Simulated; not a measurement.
Structure: an ordered 6-atom cell of Al3Sb2P on the zincblende lattice (I-4m2), at its r2SCAN minimum. It is tetragonal, I-4m2 (No. 119); a = 4.199 Å, c = 17.824 Å in the conventional setting, 26.19 Å³ an atom. P has 4 Al at 2.45 Å; Al has 2 P at 2.45 Å and 2 Sb at 2.64 Å; Sb has 4 Al at 2.64 Å; Al has 4 Sb at 2.64 Å.

```
P Al Sb
1.0
    -2.09966    2.09966    8.91204
     2.09966   -2.09966    8.91204
     2.09966    2.09966   -8.91204
P Al Sb
1 3 2
Direct
  0.00000 0.00000 0.00000
  0.57119 0.07119 0.50000
  0.25000 0.75000 0.50000
  0.92881 0.42881 0.50000
  0.66063 0.66063 0.00000
  0.33937 0.33937 0.00000
```

3 runs of a plane-wave code on this cell differ in the functional (and in the settings that go with it). Levels are in eV from each run's valence top; v1 is the last filled band, c1 the first empty one.

Run A, mean stress -0.3 GPa (compression positive):
```tsv
point	v2	v1	c1	c2
Γ	0.00	0.00	2.11	2.53
X	-2.57	-2.50	2.31	2.80
P	-2.75	-2.56	2.61	3.08
N	-0.68	-0.58	2.58	3.75
```

Run B, mean stress +1.3 GPa (compression positive):
```tsv
point	v2	v1	c1	c2
Γ	0.00	0.00	0.88	1.27
X	-2.30	-2.25	1.12	1.57
P	-2.48	-2.32	1.39	1.85
N	-0.61	-0.52	1.28	2.37
```

Run C, mean stress 0.0 GPa (compression positive):
```tsv
point	v2	v1	c1	c2
Γ	0.00	0.00	1.22	1.56
X	-2.41	-2.36	1.39	1.86
P	-2.58	-2.42	1.67	2.14
N	-0.64	-0.55	1.66	2.77
```

Question: Match the runs to PBE, r2SCAN, PBE0.

Answer: A is PBE0, B is PBE, C is r2SCAN. In order of the gap: PBE 0.88, r2SCAN 1.22, PBE0 2.11 eV. The stress vanishes for r2SCAN, which relaxed the cell.

The cell comes from a prototype generator: it can be a known phase or a hypothetical one. Spin polarisation is off.

Spin-orbit coupling is left out, which matters wherever the heavy atoms make up the band edges.

The program warns that its thresholds are loose for a hybrid's stress.

Wall times with 6 atoms in the input: PBE band structure, 10 s; r2SCAN single point, 19 s; PBE relaxation, 37 s; r2SCAN relaxation, 52 s; PBE0 single point, 5.9 min. They ran on 4 threads of Arm Neoverse V2. Launch command: `dft run input.yaml --threads 4 --pin off --max-ram 6451MiB --backend cpu --events-out ev --progress --plain --runs-dir out`. Each time covers all that its run computed. The hosts were shared with other jobs. The program was a development build.
